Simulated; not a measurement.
# LuNi2: the cost of one run

Program: an electronic-structure code. Level of theory: reference: DFT PBE, plane waves, PAW, scalar-relativistic, no spin polarisation. These are calculated values, not measurements.

1 further run of the same task is left out (for a known fault of the program).

**1. The system as given**

It takes space group Fd-3m (No. 227, cubic). Conventional cell: a = 7.054 Å, b = 7.054 Å, c = 7.054 Å, α = 90.00°, β = 90.00°, γ = 90.00°. Lu (site symmetry -43m) is surrounded by 12 Ni at 2.92 Å and 4 Lu at 3.05 Å. Ni (site symmetry -3m) is surrounded by 6 Ni at 2.49 Å.

Structure file:

```
CELL_PARAMETERS angstrom
0.00000 3.52724 3.52724
3.52724 0.00000 3.52724
3.52724 3.52724 0.00000
ATOMIC_POSITIONS crystal
Lu 0.00000 0.00000 0.00000
Lu 0.25000 0.25000 0.25000
Ni 0.62500 0.62500 0.62500
Ni 0.12500 0.62500 0.62500
Ni 0.62500 0.62500 0.12500
Ni 0.62500 0.12500 0.62500
```

**2. Baseline**

input.yaml

```yaml
crystal:
  lattice:
    - [0.0, 3.527244, 3.527244]
    - [3.527244, 0.0, 3.527244]
    - [3.527244, 3.527244, 0.0]
  atoms:
    - { symbol: Lu, position: [0.0, 0.0, 0.0] }
    - { symbol: Lu, position: [0.25, 0.25, 0.25] }
    - { symbol: Ni, position: [0.625, 0.625, 0.625] }
    - { symbol: Ni, position: [0.125, 0.625, 0.625] }
    - { symbol: Ni, position: [0.625, 0.625, 0.125] }
    - { symbol: Ni, position: [0.625, 0.125, 0.625] }
  symmetry: { tolerance: 0.0003 }
kpoints:
  mp_grid: { grid: [5, 5, 5], shift: [0, 0, 0] }
magnetization:
  spin_polarized: false
scf:
  occupations: { method: gaussian, width: 0.2439 }
hamiltonian:
  pseudopotentials: { kind: paw }
  xc: pbe
basis:
  ecutwfc: 420
output:
  forces: true
  stress: true
  eigenvalues: true
  write_density: true
  write_potential: true
  elf: true
  volumetric_format: npy
```

Command:

```
$ dft run input.yaml --threads 1 --pin off --max-ram 2560MiB --backend cpu --events-out ev --progress --plain --runs-dir out
```

**Question.** How long does this run take on 1 thread of Intel Xeon Platinum 8375C at 2.90GHz (Ice Lake), shared host, and how much memory does it need?

About 9.6 s, with a peak of 0.46 GiB.
